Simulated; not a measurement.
A plane-wave DFT run (scalar-relativistic PAW potentials unless the input names others): input and command.

```yaml
crystal:
  lattice:
    - [2.0495771334, 1.1833239097, 6.3237961921]
    - [-2.0495771334, 1.1833239097, 6.3237961921]
    - [0.0, -2.3666478193, 6.3237961921]
  atoms:
    - { symbol: Pt, position: [0.0, 0.0, 0.0] }
    - { symbol: I, position: [0.7469906666, 0.7469906666, 0.7469906666] }
    - { symbol: I, position: [0.2530093334, 0.2530093334, 0.2530093334] }
basis:
  ecutwfc: 420
  precision: f64
kpoints:
  mp_grid: { grid: [12, 12, 12] }
hamiltonian:
  xc: pbe
scf:
  occupations: { method: gaussian, width: 0.1 }
  eigensolver: { kind: davidson }
  n_extra_bands: 32
output:
  forces: true
  eigenvalues: true
  stress: true
```

```bash
dft run input.yaml --threads 1 --pin off --max-ram 2560MiB --backend cpu --events-out ev --progress --plain --runs-dir out
```

Abridged log:
```
scf.n_extra_bands = 32 over 26 filled bands (N_el = 52.0): the run solves 58 bands
Pseudopotentials: kind: paw
Pseudopotential: Pt, paw, valence charge 18, recommended cutoff 420 eV (normal)
Pseudopotential: I, paw, valence charge 17, recommended cutoff 420 eV (normal)
Functional definition: PBE
Crystal: 3 atoms, lattice volume = 92.023 Å³
Basis set: ecut = 420 eV, 1803 PW (Γ), FFT grids on a1−a3, a2−a3, a3, exchange–correlation on 60×60×96 points (8 copies of the dense FFT grid, shifted against one another)
Bands: 58, of which v1, the nominal top of the filled ones, is band 26 counted from 1 (25 counted from 0)
Symmetry: 12 space group operations
Space group: R-3m (ITA 166), of the structure as read, at distance tolerance 4.5e-5 Å
k-points: 189 of 1728
Initial density: superposition of atomic densities (neutral atoms: chi_scale 0, normalization atom), corrected by the library's trained network
Initial wavefunctions: pseudopotential atomic-orbital guess
Functional: x = pbe(κ = 0.804, μ = 0.21951497), c = pbe(β = 0.06672455)
SCF iter   1: F=—  HF=-27548.535328 eV  |F-HF|=—  |Δ(HF+E_count)|=         —  Δρ=4.40e-3  dr2=1.90e-2  ethr=1.77e-3  ⟨swp⟩=9.3  Hψ=54595  notcnv=0
SCF iter   2: F=—  HF=-27548.533117 eV  |F-HF|=—  |Δ(HF+E_count)|=   2.21e-3  Δρ=1.80e-3  dr2=7.32e-3  ethr=3.65e-5  ⟨swp⟩=4.1  Hψ=19648  notcnv=0  defer=81
SCF iter   3: F=—  HF=-27548.532739 eV  |F-HF|=—  |Δ(HF+E_count)|=   3.78e-4  Δρ=1.57e-3  dr2=3.25e-3  ethr=1.41e-5  ⟨swp⟩=2.1  Hψ=16204  notcnv=0  defer=15
SCF iter   4: F=—  HF=-27548.532264 eV  |F-HF|=—  |Δ(HF+E_count)|=   4.75e-4  Δρ=7.57e-4  dr2=1.20e-3  ethr=6.24e-6  ⟨swp⟩=2.0  Hψ=16008  notcnv=0  defer=4
SCF iter   5: F=—  HF=-27548.532113 eV  |F-HF|=—  |Δ(HF+E_count)|=   1.51e-4  Δρ=2.66e-4  dr2=9.97e-5  ethr=1.91e-7  ⟨swp⟩=2.0  Hψ=31982  notcnv=0  defer=3
SCF iter   6: F=—  HF=-27548.532096 eV  |F-HF|=—  |Δ(HF+E_count)|=   1.66e-5  Δρ=9.05e-5  dr2=8.46e-6  ethr=1.91e-7  ⟨swp⟩=2.0  Hψ=15990  notcnv=0  defer=3
SCF iter   7: F=—  HF=-27548.532097 eV  |F-HF|=—  |Δ(HF+E_count)|=   1.23e-6  Δρ=3.03e-5  dr2=8.15e-7  ethr=1.63e-8  ⟨swp⟩=3.0  Hψ=18978  notcnv=0  defer=3
SCF iter   8: F=-27548.532097 eV  HF=-27548.532097 eV  |F-HF|=1.83e-8  |Δ(HF+E_count)|=   2.66e-7  Δρ=6.48e-6  dr2=3.52e-8  ethr=1.57e-9  ⟨swp⟩=3.0  Hψ=19576  notcnv=0  defer=3
SCF 1 converged in 8 iterations: F = -27548.532097 eV  dr2 = 3.52e-8
  Residual-converged pass: ⟨swp⟩=3.0  Hψ=17395  notcnv=0  max |occ|·‖R‖ = 6.6e-6 eV (tolerance 6.7e-6 eV) dr2=3.51e-8  dr2_onsite=1.35e-9  max |Δocc| = 5.4e-9
SCF converged after 8 iterations
Free energy (F): -27548.532097 eV
Harris-Foulkes:  -27548.532097 eV  (|F-HF|=1.83e-8)
Internal energy: -27548.507086 eV  (E = F + TS)
E sigma→0 (E₀):  -27548.519592 eV
Entropy (-TS):   -0.025011 eV (-8.337 meV/atom)
Fermi energy:    10.036928 eV
--- Forces (eV/Å), atoms counted from 1 ---
  atom   1  Pt     0.00000000     0.00000000     0.00000000
  atom   2  I      0.00000000     0.00000000    -0.00015438
  atom   3  I      0.00000000     0.00000000     0.00015438
--- Stress (GPa, compression-positive) ---
        0.005059       0.000000       0.000000
        0.000000       0.005059       0.000000
        0.000000       0.000000       0.000555
  P = ⅓ Tr σ = 0.0036 GPa (0.036 kbar)
```

Apart from outputs and the relaxation, which only the reference makes, the input differs from a reference run on usual settings in scf.eigensolver.kind: not typed → "davidson"; basis.precision: not typed → "f64"; scf.n_extra_bands: not typed → 32. The reference, at the same geometry, ended its own course with pressure 0.00 GPa, largest force 0.000 eV/Å, no gap on the mesh. This run converged in 8 SCF iterations with an energy at zero smearing within 0.01 meV/atom of the reference's, pressure 0.00 GPa, largest force 0.000 eV/Å, no gap on the mesh.

The run took 76 s on 1 thread of Arm Neoverse V1, on a shared host, peak memory 0.72 GiB.